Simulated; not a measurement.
Rb2O (antifluorite), relaxed with r2SCAN, was run in a plane-wave code under altered settings. All numbers are computed, without spin polarisation but where a row says otherwise.

```
CELL_PARAMETERS angstrom
0.00000 3.37467 3.37467
3.37467 0.00000 3.37467
3.37467 3.37467 0.00000
ATOMIC_POSITIONS crystal
O 0.00000 0.00000 0.00000
Rb 0.25000 0.25000 0.25000
Rb 0.75000 0.75000 0.75000
```

The base run's other keys:
```yaml
kpoints:
  mp_grid: { grid: [4, 4, 4] }
hamiltonian:
  xc: hse06
scf:
  occupations: { method: fixed }
  n_extra_bands: 4
```

It takes 14 iterations with 1459 plane waves at 420 eV and 8 k points, and leaves a mean stress of +0.29 GPa. The gap over this mesh is 2.681 eV. It ran on 4 threads of Arm Neoverse V2, on a shared host.

Outcomes, with energy and stress as changes against the base:
```tsv
setting	outcome	ΔF (meV/atom)	Δ mean stress (GPa)	gap on the mesh (eV)	iterations	wall time
PBE hybrid, exx coeff 0.3, unscreened	converged	–	-0.3	3.803	15	5 s
PBE hybrid, exx coeff 0.3, omega 0.2078 1/Å	converged	–	-0.2	2.935	14	5.1 s
PBE hybrid, exx coeff 0.35, omega 0.1 1/Å	converged	–	-0.4	3.671	16	5.2 s
PBE hybrid, exx coeff 0.1, omega 0.3 1/Å	converged	–	+0.6	1.865	11	4.8 s
PBE hybrid, exx coeff -0.2, omega 0.1 1/Å	refused	–	–	–	–	0.02 s
scf.occupations: cold 0.05	converged	0.0	0.0	2.681	14	5 s
```
A dash marks a value that wasn't obtained or can't be compared. Stress is positive in compression. The base took 5 s.

- PBE hybrid, exx coeff 0.3, unscreened. That is 30 % exact exchange, at all ranges, against HSE06's 25 % screened at 0.208 1/Å. The mean stress moves by -0.3 GPa and the gap on the mesh by +1.122 eV (to 3.803). Totals of different functionals aren't comparable.
- PBE hybrid, exx coeff 0.3, omega 0.2078 1/Å. That is 30 % exact exchange, screened with ω = 0.2078 1/Å, against HSE06's 25 % screened at 0.208 1/Å. The mean stress moves by -0.2 GPa and the gap on the mesh by +0.253 eV (to 2.935). Totals of different functionals aren't comparable.
- PBE hybrid, exx coeff 0.35, omega 0.1 1/Å. That is 35 % exact exchange, screened with ω = 0.1 1/Å, against HSE06's 25 % screened at 0.208 1/Å. The mean stress moves by -0.4 GPa and the gap on the mesh by +0.990 eV (to 3.671). Totals of different functionals aren't comparable. The program warns that on this mesh the truncation of the exchange isn't bounded, so part of the change can be an error of the mesh.
- PBE hybrid, exx coeff 0.1, omega 0.3 1/Å. That is 10 % exact exchange, screened with ω = 0.3 1/Å, against HSE06's 25 % screened at 0.208 1/Å. The mean stress moves by +0.6 GPa and the gap on the mesh by -0.816 eV (to 1.865). Totals of different functionals aren't comparable.
- PBE hybrid, exx coeff -0.2, omega 0.1 1/Å. It is rejected at once. Error: invalid value for `hamiltonian.xc.exx.coeff`: must be finite and in (0, 1]; got -0.2

Within 1 meV an atom, 0.1 GPa and 0.005 eV of the base stay: scf.occupations: cold 0.05.

The program warns that its thresholds are loose for a hybrid's stress.

The meshes of the hybrids are coarse, so their gaps aren't converged to the digits shown.
